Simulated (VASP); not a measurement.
# P: convergence, vacuum levels of a slab or layer

P, sheet, 4 atoms in the cell. PBEsol; PAW potentials P (PBE set). VASP 6.6.1.

Wanted: face levels within 0.03 eV; gap on the mesh within 0.02 eV; energy within 2 meV/atom.

Dipole correction: yes; Starting cell: layer relaxed first with the same functional.

Face levels: vacuum level at each face, counted from the middle of the gap.

POSCAR of the starting run:
```
P
1.0
    4.4400646609      0.0000000000      0.0000000000
    0.0000000000      3.2855395855      0.0000000000
    0.0000000000      0.0000000000     17.1114175629
P
4
Direct
    0.0000000000      0.0000000000      0.4383038385
    0.1657840801      0.0000000000      0.5616961615
    0.6657840801      0.5000000000      0.4383038385
    0.5000000000      0.5000000000      0.5616961615
```

The series start from vacuum (Å): 15; correction: LDIPOL, IDIPOL 3, DIPOL, AMIN 0.01; k spacing (1/Å): 0.25; Cutoff ENCUT (eV): 330; PREC: Accurate; ALGO: Normal. Each series keeps the choices made before it, and each single choice may use up half of a tolerance.

## Vacuum (Å)

| Vacuum (Å) | Face levels, largest deviation (eV) | Gap on the mesh (eV) | Energy less reference (meV/atom) | SCF iterations | Time (s) |
|---|---|---|---|---|---|
| 9 | 0.012 | 0.738 | 0.0 | 16 | 6.8 |
| 12 | 0.001 | 0.731 | 0.1 | 20 | 9.0 |
| 15 | 0.000 | 0.730 | 0.1 | 22 | 16 |
| 25 (reference) | 0.000 | 0.731 | 0.0 | 27 | 26 |

Chosen: 9, the loosest value from which every tighter one stays within half of the tolerance.

## k spacing (1/Å)

| k spacing (1/Å) | Face levels, largest deviation (eV) | Gap on the mesh (eV) | Energy less reference (meV/atom) | SCF iterations | Time (s) |
|---|---|---|---|---|---|
| 0.55 | 0.018 | 0.731 | 35.6 | 16 | 3.7 |
| 0.35 | 0.005 | 0.737 | 3.6 | 16 | 4.8 |
| 0.25 | 0.001 | 0.738 | 1.1 | 16 | 6.8 |
| 0.13 (reference) | 0.000 | 0.735 | 0.0 | 16 | 9.9 |

Chosen: 0.13; the next looser run is off by more than half of the tolerance, so convergence isn't shown beyond this value.

## Cutoff ENCUT (eV)

| Cutoff ENCUT (eV) | Face levels, largest deviation (eV) | Gap on the mesh (eV) | Energy less reference (meV/atom) | SCF iterations | Time (s) |
|---|---|---|---|---|---|
| 260 | 0.003 | 0.736 | 11.5 | 16 | 5.6 |
| 290 | 0.002 | 0.736 | 5.6 | 16 | 8.2 |
| 330 | 0.001 | 0.735 | 1.7 | 16 | 9.9 |
| 460 (reference) | 0.000 | 0.735 | 0.0 | 16 | 17 |

Chosen: 460; the next looser run is off by more than half of the tolerance, so convergence isn't shown beyond this value.

## PREC

| PREC | Face levels, largest deviation (eV) | Gap on the mesh (eV) | Energy less reference (meV/atom) | SCF iterations | Time (s) |
|---|---|---|---|---|---|
| Accurate | 0.000 | 0.735 | 0.0 | 16 | 17 |
| Normal | 0.000 | 0.735 | 0.0 | 16 | 8.3 |

Chosen: Normal, the fastest of those that stay within half of the tolerance.

## ALGO

| ALGO | Face levels, largest deviation (eV) | Gap on the mesh (eV) | Energy less reference (meV/atom) | SCF iterations | Time (s) |
|---|---|---|---|---|---|
| Normal | 0.000 | 0.735 | 0.0 | 16 | 8.3 |
| Fast | 0.000 | 0.735 | 0.0 | 16 | 8.6 |
| All | 0.000 | 0.735 | 0.0 | 16 | 9.0 |

Chosen: Normal; no other choice that stays within half of the tolerance saves 30 % of the time.

## All choices together

| Input | Face levels, largest deviation (eV) | Gap on the mesh (eV) | Energy less reference (meV/atom) | Time (s) |
|---|---|---|---|---|
| program defaults, no dipole correction of the potential, 7 A of vacuum, k spacing 0.5 1/A (naive) | 0.006 | 0.768 | 49.9 | 1.3 |
| chosen settings | 0.012 | 0.735 | 0.1 | 8.3 |
| reference settings throughout | 0.000 | 0.728 | 0.0 | 76 |

The chosen settings stay within the tolerance of the reference run, but the reference itself isn't shown to be converged in: k spacing (1/Å), Cutoff ENCUT (eV).

Values of the reference run: Face levels: 4.578, 4.578 eV.

## The input

INCAR:
```
SYSTEM = P
PREC = Normal ; ENCUT = 460
EDIFF = 1E-6 ; ISMEAR = 0
SIGMA = 0.05 ; LREAL = .FALSE.
LASPH = .TRUE. ; ALGO = Normal
NELM = 120 ; LWAVE = .FALSE.
LCHARG = .FALSE. ; GGA = PS
KPAR = 4 ; LVHAR = .TRUE.
LVACPOTAV = .TRUE. ; LDIPOL = .TRUE.
IDIPOL = 3 ; DIPOL = 0.5 0.5 0.5
AMIN = 0.01
```

KPOINTS:
```
Automatic mesh
0
Gamma
  11 15 1
  0 0 0
```

POSCAR:
```
P
1.0
    4.4400646609      0.0000000000      0.0000000000
    0.0000000000      3.2855395855      0.0000000000
    0.0000000000      0.0000000000     11.1114175629
P
4
Direct
    0.0000000000      0.0000000000      0.4049888301
    0.1657840801      0.0000000000      0.5950111699
    0.6657840801      0.5000000000      0.4049888301
    0.5000000000      0.5000000000      0.5950111699
```

Commands:
```
cat potpaw_PBE.64/P/POTCAR > POTCAR
mpirun -np 4 vasp_std > vasp.out
```

Limits: Band edges are those on the mesh, and even and odd meshes hold different points.

The chosen input took VASP 6.6.1 8.3 s on 4 cores (Intel Xeon 6975P-C (Granite Rapids)), a shared host.

## An input that fails: vacuum of 2 to 3 Å, thinner than a layer of the crystal

What the run shows: the program warns: no field-free region found.

Vacuum (Å): 15 becomes 2.5.

Changes against the starting input:
```
(POSCAR)
-    0.0000000000      0.0000000000     17.1114175629
+    0.0000000000      0.0000000000      4.6114175629
-    0.0000000000      0.0000000000      0.4383038385
-    0.1657840801      0.0000000000      0.5616961615
-    0.6657840801      0.5000000000      0.4383038385
-    0.5000000000      0.5000000000      0.5616961615
+    0.0000000000      0.0000000000      0.2710663224
+    0.1657840801      0.0000000000      0.7289336776
+    0.6657840801      0.5000000000      0.2710663224
+    0.5000000000      0.5000000000      0.7289336776
```
